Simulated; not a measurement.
All numbers below come from DFT PBE, scalar-relativistic, plane waves, PAW. Cutoff 420 eV, Γ-centred meshes of about 0.25 Å⁻¹ or finer for metals and 0.3 Å⁻¹ for insulators (2π included), Gaussian smearing. No spin polarisation.

Relaxed structures of ScGa₂N₃, with energies over the first row. Coordination counts N atoms around Ga and Sc (those within 1.25 times the shortest such distance or 1.15 times the sum of covalent radii, 1.27 where that leaves under three).

```csv
#,form,sites,V (Å³/atom),coordination,ΔE (meV/atom)
1,P3m1,"Sc 1a; Ga 1c, 1b; N 1c, 1a, 1b",12.7,"Sc 4, Ga 4",0
2,Immm,"Sc 2a; Ga 4i; N 4j, 2d",10.4,"Sc 6, Ga 6",193
```

A further structure, relaxed alike:

```cif
data_structure
_symmetry_space_group_name_H-M 'P 1'
_symmetry_Int_Tables_number 1
_cell_length_a 5.7759
_cell_length_b 5.7759
_cell_length_c 5.2438
_cell_angle_alpha 90.000
_cell_angle_beta 90.000
_cell_angle_gamma 59.981
_cell_volume 151.47
loop_
_atom_site_label
_atom_site_type_symbol
_atom_site_fract_x
_atom_site_fract_y
_atom_site_fract_z
_atom_site_occupancy
Sc1 Sc 0.17516 0.82484 0.00605 1
Sc2 Sc 0.82484 0.17516 0.50605 1
Ga1 Ga 0.50372 0.83597 0.49784 1
Ga2 Ga 0.49628 0.16403 0.99784 1
Ga3 Ga 0.16403 0.49628 0.49784 1
Ga4 Ga 0.83597 0.50372 0.99784 1
N1 N 0.52062 0.83126 0.12178 1
N2 N 0.16874 0.47938 0.12178 1
N3 N 0.82007 0.17993 0.09972 1
N4 N 0.47938 0.16874 0.62178 1
N5 N 0.83126 0.52062 0.62178 1
N6 N 0.17993 0.82007 0.59972 1
```

Q: Place it among the others.

A: It is the lowest, 42 meV/atom below row 1, with space group Cmc2_1 (No. 36) and 12.6 Å³/atom. Counting N atoms around Ga and Sc, this cell and row 1 both have Sc 4, Ga 4. Around Sc lie 4 N at 2.10–2.13 Å; around Ga lie 4 N at 1.97–1.99 Å; N on a site of symmetry 1 is surrounded by 3 Ga at 1.97 Å and 1 Sc at 2.10 Å; N on a site of symmetry m is surrounded by 2 Ga at 1.99 Å and 2 Sc at 2.11–2.13 Å.

With atoms moved at random, row 1 and the further cell came back. Row 2 had no clear such test and can be a saddle point. Some types were kept out of the candidates beforehand, so the set may lack a known form.

Wall time of the runs, where recorded: PBE cell relaxation (3 runs, 6 to 12 atoms), 78 s to 4.7 min each on one thread; PBE phonon run, 15 min on 3 threads. They ran on AMD EPYC 7R43 (Zen 3). Launch command of the longest: `dft run input.yaml --threads 3 --pin off --max-ram 7680MiB --backend cpu --events-out ev --progress --plain --runs-dir out`. Each time covers all that its run computed. The hosts were shared, and the program was a development build.
